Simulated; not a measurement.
# Al₃GaN₄ (ordering on zincblende) by several functionals

All numbers come from a plane-wave code. All values are calculated for a non-magnetic cell, which may be hypothetical.

Al₃GaN₄, ordered on the zincblende lattice (P-43m) with 8 atoms a cell, relaxed with r2SCAN. Space group P-43m (No. 215), cubic; conventional cell a = 4.401 Å, 10.66 Å³ an atom. Al has 4 N at 1.89 Å; N has 3 Al at 1.89 Å and 1 Ga at 1.95 Å; Ga has 4 N at 1.95 Å.

```
Al N Ga
1.0
     4.40124    0.00000    0.00000
     0.00000    4.40124    0.00000
     0.00000    0.00000    4.40124
Al N Ga
3 4 1
Direct
  0.50000 0.00000 0.00000
  0.00000 0.50000 0.00000
  0.00000 0.00000 0.50000
  0.75554 0.24446 0.24446
  0.24446 0.75554 0.24446
  0.24446 0.24446 0.75554
  0.75554 0.75554 0.75554
  0.50000 0.50000 0.50000
```

Relaxed lattice by functional, symmetry kept:
```csv
functional,k mesh,a (Å),volume (Å³/atom)
PBE,6×6×6,4.439,10.93
r2SCAN,6×6×6,4.401,10.66
```

Band edges at fixed r2SCAN geometry:
```tsv
level	k mesh	gap (eV)	kind	edges	least direct gap (eV)	rough cost
PBE	6×6×6	3.45	indirect	M–Γ (0.80) → Γ	3.45	9 core-seconds
PBE+SOC	6×6×6	3.44	direct	Γ	3.44	30 core-seconds
r2SCAN	6×6×6	4.00	indirect	M–Γ (0.78) → Γ	4.01	14 core-seconds
HSE06	4×4×4	4.63	indirect	M–Γ (0.78) → Γ	4.63	2.1 core-minutes
PBE0	4×4×4	5.36	indirect	M–Γ (0.78) → Γ	5.36	2.1 core-minutes
```
PBE: smearing of 0.02 eV; the others have fixed occupations.
Wave cutoffs: 420 eV, 500 eV (r2SCAN).
Points off the special ones are mesh points or PBE's searched band edges, reused at the other levels.
Costs come from shared machines and give only the order; PBE's includes the band path. The runs had 4 threads of Intel(R) Xeon(R) Platinum 8488C (Sapphire Rapids), with other jobs on the host.

With HSE06 the valence top lies at M–Γ (0.78 of the way from M) and the conduction bottom at Γ, 4.629 eV higher; the smallest vertical gap, at Γ, is 4.630 eV. Least and direct gap differ so little that the kind isn't settled. Spin-orbit coupling changes the PBE gap by -0.010 eV, to 3.44 eV; at Γ the threefold valence level splits into a fourfold and a twofold level 0.022 eV apart, the fourfold one on top.

r2SCAN covers 47 % of the step from PBE to HSE06, while HSE06 needs about 9 times r2SCAN's rough cost (on a coarser mesh). Spin-orbit coupling moves the least or the direct gap by up to 0.01 eV, so it can be left out where a tenth of an eV counts. Direct and least gap lie within 0.04 eV at some levels, so the kind of gap isn't settled.

r2SCAN (ground state on 6×6×6): The clamped-ion dielectric constant comes out as 4.53 in all directions. Born charges, averaged over directions: Al +2.57, N -2.56, Ga +2.54 e.

Only the levels marked +SOC include spin-orbit coupling.
